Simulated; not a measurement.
LiGaO2, ordered on the rocksalt lattice (R-3m) with 4 atoms a cell, relaxed with r2SCAN in a PAW code: space group R-3m (No. 166), trigonal; a = 2.908 Å, c = 14.407 Å in the conventional setting, 8.79 Å³ an atom. Li has 6 O at 2.14 Å; Ga has 6 O at 2.00 Å; O has 3 Ga at 2.00 Å and 3 Li at 2.14 Å. The primitive cell holds 4 atoms in 35.16 Å³. The cell comes from a prototype generator: it can be a known phase or a hypothetical one. Spin polarisation is off.

Computed values: HSE06 (8×8×8) gives a least gap of 5.93 eV and a least direct gap of 6.12 eV. PBEsol's static dielectric constant, on its own cell and averaged over directions, is 16.4.

What is the density?
The cell holds 1 Li, 1 Ga, 2 O: M = 1×6.940 + 1×69.723 + 2×15.999 = 108.66 u in V = 35.16 Å³. ρ = 1.66054 × M/V = 1.66054 × 108.66/35.16 = 5.132 g/cm³, for the static r2SCAN lattice.

At what wavelength does absorption set in by HSE06, excitons left aside?
λ = 1239.84 eV nm/E: 209 nm for the least gap, where it needs phonons and is weak, and 203 nm for direct transitions. That lies in the ultraviolet, so by this gap the crystal is transparent to visible light.

As a gate dielectric 2.5 nm thick, what equivalent oxide thickness and capacitance would it have, with 3.9 for amorphous SiO₂?
EOT = t × 3.9/κ = 2.5 × 3.9/16.4 = 0.59 nm; C/A = ε₀κ/t = 8.854 × 16.4/2.5 = 58.1 fF/µm². This takes the ideal crystal's mean κ, without interface layers; the tensor is anisotropic (12.5, 18.4, 18.4), so an oriented film differs.

Run times: 7 timed runs behind this took 4.9 s to 7.5 min of wall time each (median 48 s), on 2 threads of Arm Neoverse N1. For example: PBE band structure (4 atoms), 5.5 s; PBEsol relaxation (4 atoms), 34 s; r2SCAN relaxation (4 atoms), 48 s; PBE relaxation (4 atoms), 59 s; PBEsol phonon run, 2.9 min; HSE06 single point (4 atoms), 7.5 min. Each time covers all that its run computed. The hosts were shared with other jobs. The program was a development build.
